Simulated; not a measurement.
Cu Kα1 powder pattern (kinematic, no thermal factors).
```csv
2θ (°),relative intensity
14.75,9
19.16,7
24.27,6
27.16,73
27.30,72
29.76,1
31.04,3
31.16,3
35.63,100
38.88,25
40.72,1
40.82,10
41.80,3
43.60,5
46.28,1
49.62,3
49.72,1
53.68,44
53.84,43
56.01,12
56.32,12
61.80,10
63.40,10
63.62,9
64.69,1
64.83,1
65.71,1
68.31,27
68.76,9
68.83,9
71.59,2
75.47,8
78.66,1
81.30,7
81.68,7
83.47,6
88.19,6
88.44,6
89.55,3
```

The pattern is computed from a structure relaxed with the program, DFT PBE, scalar-relativistic, plane waves, PAW. No spin polarisation. Its elements are O, Ru, Ti.

**Question.** Give the structure.

**Answer.** TiRu3O8.
Space group Cmmm (No. 65). a = 6.529 Å, b = 6.562 Å, c = 6.000 Å, α = 90.00°, β = 90.00°, γ = 90.00°
| atom | site | symmetry | x | y | z |
| --- | --- | --- | --- | --- | --- |
| Ti | 2a | mmm | 0.0000 | 0.0000 | 0.0000 |
| Ru | 2d | mmm | 0.0000 | 0.0000 | 0.5000 |
| Ru | 4l | mm2 | 0.5000 | 0.0000 | 0.2578 |
| O | 4g | 2mm | 0.6891 | 0.0000 | 0.0000 |
| O | 4h | 2mm | 0.7067 | 0.0000 | 0.5000 |
| O | 8n | m.. | 0.5000 | 0.6993 | 0.2456 |

A pattern alone doesn't exclude other cells with like lines; this is the one computed.

The structure comes from a generated guess; another structure or a mixture of phases may lie lower.

Wall times with 12 atoms in the input, where recorded: PBE single point, 58 s; PBE cell relaxation, 99 s. They ran on 4 threads of Arm Neoverse V1. The times give a sense of scale, and aren't a controlled comparison. The hosts were shared, so the times are rough. The program was a development build.
